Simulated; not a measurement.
The calculation used DFT PBE, scalar-relativistic, plane waves, PAW. All cells share a 420 eV cutoff and Γ-centred k meshes spaced at most about 0.3 Å⁻¹ (2π included). No spin polarisation.

Temperature and zero-point effects are left out.

Two relaxed structures of InGaC6N6:

1.

```
CELL_PARAMETERS angstrom
0.00000 5.52816 5.52816
5.52816 0.00000 5.52816
5.52816 5.52816 0.00000
ATOMIC_POSITIONS crystal
In 0.50000 0.50000 0.50000
Ga 0.00000 0.00000 0.00000
C 0.80631 0.19369 0.19369
C 0.19369 0.80631 0.19369
C 0.19369 0.19369 0.80631
C 0.19369 0.80631 0.80631
C 0.80631 0.19369 0.80631
C 0.80631 0.80631 0.19369
N 0.70110 0.29890 0.29890
N 0.29890 0.70110 0.29890
N 0.29890 0.29890 0.70110
N 0.29890 0.70110 0.70110
N 0.70110 0.29890 0.70110
N 0.70110 0.70110 0.29890
```

2.

```
CELL_PARAMETERS angstrom
0.00000 5.53205 5.53205
5.53205 0.00000 5.53205
5.53205 5.53205 0.00000
ATOMIC_POSITIONS crystal
In 0.00000 0.00000 0.00000
Ga 0.50000 0.50000 0.50000
C 0.78939 0.21061 0.21061
C 0.21061 0.78939 0.21061
C 0.21061 0.21061 0.78939
C 0.21061 0.78939 0.78939
C 0.78939 0.21061 0.78939
C 0.78939 0.78939 0.21061
N 0.68432 0.31568 0.31568
N 0.31568 0.68432 0.31568
N 0.31568 0.31568 0.68432
N 0.31568 0.68432 0.68432
N 0.68432 0.31568 0.68432
N 0.68432 0.68432 0.31568
```

Task: Which placement of the atoms is lower in energy, and by how much?

Result: They are level within the accuracy (2 meV/atom apart, with cell 1 the lower in these runs). The two share one framework of sites and differ in which element sits where. Cell 1 has space group Fm-3m (No. 225), 24.1 Å³/atom and a gap of 5.16 eV on its mesh; cell 2 has space group Fm-3m (No. 225), 24.2 Å³/atom and a gap of 5.27 eV. The shortest distance is 1.16 Å (C–N) in cell 1 and 1.16 Å (C–N) in cell 2. Even the lower one lies +0.42 eV/atom against the reference forms of the elements (uncorrected), so neither is stable at this level. In cell 1, In is surrounded by 6 N at 2.22 Å; around Ga lie 6 C at 2.14 Å; C has 1 N at 1.16 Å and 1 Ga at 2.14 Å; around N lie 1 C at 1.16 Å and 1 In at 2.22 Å. In cell 2, In is surrounded by 6 C at 2.33 Å; around Ga lie 6 N at 2.04 Å; C has 1 N at 1.16 Å and 1 In at 2.33 Å; N has 1 C at 1.16 Å and 1 Ga at 2.04 Å. Both come from invented guesses.

Kohn–Sham gaps at this level usually fall short of measured ones. Cells relaxed within their symmetry can be saddle points.
